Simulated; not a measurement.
Level of theory: DFT PBE, scalar-relativistic, plane waves, PAW, and for the lanthanide a 4f-in-core norm-conserving potential. Settings: cutoff 690 eV, Γ-centred meshes spaced at most about 0.3 Å⁻¹, and about 0.25 Å⁻¹ or finer for metals (2π included), Gaussian smearing. No spin polarisation.

Each guess is relaxed in cell and atoms at zero pressure, on a coarse mesh first where it starts far from rest and then on a converged one. The steps can't lower the symmetry of the start, but it can rise. Energies are static (0 K, no zero-point motion).

Two unrelaxed guesses for Tb4S:

A.

```xyz
5
Lattice="4.9741 0.0000 0.0000 0.0000 4.9741 0.0000 0.0000 0.0000 4.9741" Properties=species:S:1:pos:R:3 pbc="T T T"
Tb    2.4870    0.0000    0.0000
Tb    0.0000    2.4870    0.0000
Tb    0.0000    0.0000    2.4870
Tb    2.4870    2.4870    2.4870
S     0.0000    0.0000    0.0000
```

B.

```xyz
5
Lattice="-3.1840 3.1840 3.1840 3.1840 -3.1840 3.1840 3.1840 3.1840 -3.1840" Properties=species:S:1:pos:R:3 pbc="T T T"
Tb    1.5920    1.5920   -1.5920
Tb   -1.5920    1.5920    1.5920
Tb    1.5920   -1.5920    1.5920
Tb    1.5920    1.5920    1.5920
S     0.0000    0.0000    0.0000
```

Question: Do they relax into the same structure? If not, which is lower?

Answer: No. A ends lower, by 0.41 eV/atom. A: Pm-3m at 24.6 Å³/atom → Pm-3m at 30.0 Å³/atom; B: Im-3m at 25.8 Å³/atom → Im-3m at 28.7 Å³/atom. Counting Tb atoms around S (those within 1.25 times the shortest such distance or 1.15 times the sum of covalent radii, 1.27 where that leaves under three), the end of A has S 6 and the end of B has S 8. End of A. Conventional cell: a = 5.314 Å. Around Tb on a site of symmetry 4/mmm lie 2 S at 2.66 Å and 12 Tb at 3.76 Å; around Tb on a site of symmetry m-3m lie 12 Tb at 3.76 Å; S has 6 Tb at 2.66 Å. End of B. Conventional cell: a = 6.600 Å. Around Tb lie 2 S at 2.86 Å and 6 Tb at 3.30 Å; S is surrounded by 8 Tb at 2.86 Å.

Ends held by symmetry can be saddle points.

The lanthanide is trivalent by construction, without f bands, f moments or other valences.
